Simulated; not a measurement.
The calculation used DFT PBE, scalar-relativistic, plane waves, PAW. All cells share a 420 eV cutoff and Γ-centred k meshes spaced about 0.3 Å⁻¹ or finer (0.25 for metals, 2π included). No spin polarisation.

These are static total energies at zero pressure.

Two relaxed structures of ZrInTe3:

A.

```xyz
10
Lattice="3.7401 2.1593 7.0916 -3.7401 2.1593 7.0916 0.0000 -4.3187 7.0916" Properties=species:S:1:pos:R:3 pbc="T T T"
Zr    0.0000    0.0000    7.1221
Zr    0.0000    0.0000   14.1527
In    0.0000    0.0000   19.8581
In    0.0000    0.0000    1.4168
Te    2.3270    0.3160   12.3827
Te   -0.8898   -2.1732   12.3827
Te   -1.4372    1.8572   12.3827
Te    0.8898    2.1732    8.8922
Te   -2.3270   -0.3160    8.8922
Te    1.4372   -1.8572    8.8922
```

B.

```xyz
10
Lattice="5.8967 0.0000 0.0000 0.0000 3.9376 0.0000 -2.7870 0.0000 13.2356" Properties=species:S:1:pos:R:3 pbc="T T T"
Zr    0.0838    0.9844    8.3107
Zr    3.0260    2.9532    4.9249
In    1.6137    0.9844   13.1979
In    1.4960    2.9532    0.0376
Te    4.5011    0.9844    3.2307
Te    1.5860    0.9844    3.1966
Te   -1.3914    2.9532   10.0048
Te    1.5238    2.9532   10.0390
Te    0.0825    2.9532    6.0981
Te    3.0272    0.9844    7.1375
```

**Question.** Which is lower in energy, and by how much?

**Answer.** They are level within the accuracy (6 meV/atom apart, with A the lower in these runs). A has space group R-3 (No. 148), 34.4 Å³/atom and a gap of 0.41 eV on its mesh; B has space group P2_1/m (No. 11), 30.7 Å³/atom and no gap. Counting Te atoms around In and Zr (those within 1.25 times the shortest such distance or 1.15 times the sum of covalent radii, 1.27 where that leaves under three; a plus sign parts nearer from farther groups), A has Zr 6, In 3 and B has Zr 8, In 1+2. B holds Te–Te chains (shortest 2.92 Å); in A the shortest Te–Te distance is 4.02 Å. In A, Zr is surrounded by 6 Te at 2.94–2.96 Å; In has 1 In at 2.83 Å and 3 Te at 2.88 Å; around Te lie 1 In at 2.88 Å and 2 Zr at 2.94–2.96 Å. In B, Zr has 6 Te at 2.96–2.99 Å and 2 Te at 3.17–3.18 Å; In has 1 Te at 3.27 Å, 4 In at 3.51–3.58 Å, 2 Te at 3.72 Å and 2 In at 3.94 Å; around Te on its first site lie 2 Te at 2.92–2.98 Å, 2 Zr at 2.99 Å and 1 In at 3.27 Å; 2 more sites not described. Both come from trial cells of a structure search, whose lowest cell (R3m, 34.3 Å³/atom) lies 12 meV/atom below the lower of the two.

The k mesh leaves some 4 meV/atom of noise in the energy of each metallic cell. Weakly bound directions are ill-defined at this level, which has no dispersion term (R-3), and this can change margins and order among such cells. These runs have no spin–orbit coupling, which can matter for Te. Kohn–Sham gaps at this level usually fall short of measured ones. The missing spin–orbit coupling can work the other way here. Trial moments fell under 0.15 μB along the way in P2_1/m; another start might hold them. With atoms moved at random, A came back. B had no clear such test and can be a saddle point. Some types were kept out of the candidates beforehand, so the set may lack a known form.

Wall times, where recorded: PBE single point (10 atoms), 44 s; PBE cell relaxation (3 runs, 5 to 10 atoms), 73 s to 5.6 min each. They ran on one thread of AMD EPYC 9R45 (Zen 5). Launch command: `dft run input.yaml --threads 1 --pin off --max-ram 2560MiB --backend cpu --events-out ev --progress --plain --runs-dir out`. This isn't a like-for-like benchmark. The hosts were shared with other jobs. The program was a development build.
